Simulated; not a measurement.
The elements of this relaxed trial crystal are hidden behind letters.

```
lattice vectors (Å)
   2.2833   -3.9642    0.0000
   2.2833    3.9642    0.0000
   0.0000    0.0000    9.1001
fractional positions
X 0.0000 0.0000 0.0000
Z 0.6677 0.3323 0.0000
Z 0.1653 0.8347 0.7504
Z 0.6662 0.3338 0.5000
Z 0.1653 0.8347 0.2496
Z 0.3323 0.6677 0.0000
Z 0.8347 0.1653 0.7504
Z 0.3338 0.6662 0.5000
Z 0.8347 0.1653 0.2496
Q 0.5000 0.5000 0.7494
Q 0.0000 0.0000 0.5000
Q 0.5000 0.5000 0.2506
```

The calculation used DFT PBE, scalar-relativistic, plane waves, PAW. Settings of the last relaxation (12-atom cell): 420 eV, 10×10×4 k points, Gaussian smearing of 0.10 eV, no spin polarisation.

| Property | Result |
| --- | --- |
| Space group | Cmmm (No. 65) |
| Conventional cell | a = 4.567 Å, b = 7.928 Å, c = 9.100 Å |
| Volume per atom | 13.73 Å³ |
| Density | 5.65 g/cm³ |
| Energy over the elements | −0.47 eV/atom |
| Gap on the 10×10×4 mesh of the 12-atom cell | 0 eV (a metal) |

Energies are uncorrected and count from the elements' standard states at the same level.

Question: X is a d-block element of period 4, Z is a p-block element of period 3 and Q is a d-block element of period 5. Which elements are they?

Answer: X = Ti, Z = Si, Q = Mo, so the formula is TiSi8Mo3. Density times volume gives a mean mass of 5.65 × 13.73/1.6605 = 46.7 u per atom, and this set has 46.7 u. Ti is surrounded by 10 Si at 2.62–2.64 Å and 4 Mo at 3.23 Å; Si on a site of symmetry m2m has 5 Si at 2.63–2.66 Å, 3 Ti at 2.63–2.64 Å, 2 Mo at 2.64 Å and 4 Si at 3.22 Å; Mo on a site of symmetry mm2 is surrounded by 10 Si at 2.62–2.65 Å, 2 Mo at 3.22 Å and 2 Ti at 3.23 Å; 3 more sites not described. Other sets within the hints have nearly the same mass, so mass alone doesn't settle it; this one was computed.

Symmetry constrained the relaxation, so the result can be a saddle point.

Wall times with 12 atoms in the input, where recorded: PBE single point (2 runs), 2.8 to 9.4 s each; PBE cell relaxation, 36 s. They ran on 4 threads of Intel Xeon Platinum 8259CL (Skylake/Cascade Lake). Launch command: `dft run input.yaml --threads 4 --pin off --max-ram 8192MiB --backend cpu --events-out ev --progress --plain --runs-dir out`. This isn't a like-for-like benchmark. The hosts were shared with other jobs. The program was a development build.
